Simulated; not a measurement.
Level of theory: DFT PBE, scalar-relativistic, plane waves, PAW. All cells share a 420 eV cutoff and Γ-centred k meshes spaced about 0.3 Å⁻¹ or finer (0.25 for metals, 2π included). No spin polarisation.

These are static total energies at zero pressure.

Compare these two cells of Ge5Pt, each relaxed at this level.

A.

```
CELL_PARAMETERS angstrom
4.06804 0.00000 0.00000
-2.03402 3.52302 0.00000
0.00000 0.00000 18.42390
ATOMIC_POSITIONS crystal
Ge 0.66667 0.33333 0.97742
Ge 0.66667 0.33333 0.84134
Ge 0.33333 0.66667 0.02258
Ge 0.33333 0.66667 0.15866
Ge 0.00000 0.00000 0.20367
Ge 0.00000 0.00000 0.33989
Ge 0.00000 0.00000 0.79633
Ge 0.00000 0.00000 0.66011
Ge 0.66667 0.33333 0.54802
Ge 0.33333 0.66667 0.45199
Pt 0.66667 0.33333 0.39987
Pt 0.33333 0.66667 0.60013
```

B.

```
CELL_PARAMETERS angstrom
3.13203 -3.12334 0.00000
3.13203 3.12334 0.00000
-0.25516 0.00000 6.22978
ATOMIC_POSITIONS crystal
Ge 0.49724 0.00655 0.73466
Ge 0.99345 0.50276 0.26534
Ge 0.50276 0.99345 0.26534
Ge 0.00655 0.49724 0.73466
Ge 0.00000 0.00000 0.00000
Pt 0.50000 0.50000 0.50000
```

Question: Which is lower in energy, and by how much?

Answer: A is lower, by 104 meV/atom. A has space group P-3m1 (No. 164), 22.0 Å³/atom and no gap on its mesh; B has space group C2/m (No. 12), 20.3 Å³/atom and no gap. Counting Ge atoms around Pt (those within 1.25 times the shortest such distance or 1.15 times the sum of covalent radii, 1.27 where that leaves under three), A has Pt 7 and B has Pt 8. A holds Ge–Ge nets (shortest 2.49 Å); in B the shortest Ge–Ge distance is 2.73 Å, near bonding range too. The lower one is the more open, so pressure narrows the difference. Both come from trial cells of a structure search.

Spin–orbit coupling, which can matter for Pt, is left out. With atoms moved at random, A came back. B had no clear such test and can be a saddle point.

Of two of the runs behind this (PBE cell relaxation; inputs of 6 to 12 atoms), the shorter needed 7.8 min of wall time and the longer 10 min, on one thread of Arm Neoverse V2. Launch command: `dft run input.yaml --threads 1 --pin off --max-ram 2560MiB --backend cpu --events-out ev --progress --plain --runs-dir out`. The hosts were shared, so the times are rough. The program was a development build.
